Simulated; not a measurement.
# From formation energies to a reaction energy: In2Ga3P5

Level of theory: DFT PBE, scalar-relativistic, plane waves, PAW. Settings: cutoff 420 eV, Γ-centred meshes spaced at most about 0.3 Å⁻¹ (2π included), Gaussian smearing. No spin polarisation.

Energies over the elements count from the elements' standard structures at the same level, with no fitted energy shifts. The references include black phosphorus.

Temperature and zero-point effects are left out. The reference form of P is held partly by dispersion forces, which this level lacks.

A trial structure of In2Ga3P5 (reached from: In and Ga ordered on zinc blende sites; relaxed: space group I-4m2 (No. 119), a = 4.009 Å, c = 28.612 Å) has a formation energy of -0.334 eV/atom. At its composition the lowest mixture among the elements and 7 reference phases computed alike (others may be missing) consists of these:

| phase | source | ΔE_f (eV/atom) |
| --- | --- | --- |
| GaP (F-43m) | Materials Project | -0.432 |
| InP (F-43m) | Materials Project | -0.245 |

Question: Write the balanced decomposition and find its energy per atom, per formula unit and per mole of formula units.

Answer: Balancing In, Ga and P gives In2Ga3P5 → 3 GaP + 2 InP. The left side holds 10 atoms, and the products take 6/10 (GaP) and 4/10 (InP) of them. The mixture therefore lies at 6/10 × (-0.432) + 4/10 × (-0.245) = -0.357 eV/atom. The reaction energy is -0.357 − (-0.334) = -0.023 eV/atom. Times 10 atoms that is -0.230 eV per In2Ga3P5, and times 96.485 it is -22 kJ per mole of In2Ga3P5. Decomposition is downhill, so the trial structure is unstable against this mixture. A margin this small is within the errors of the functional.
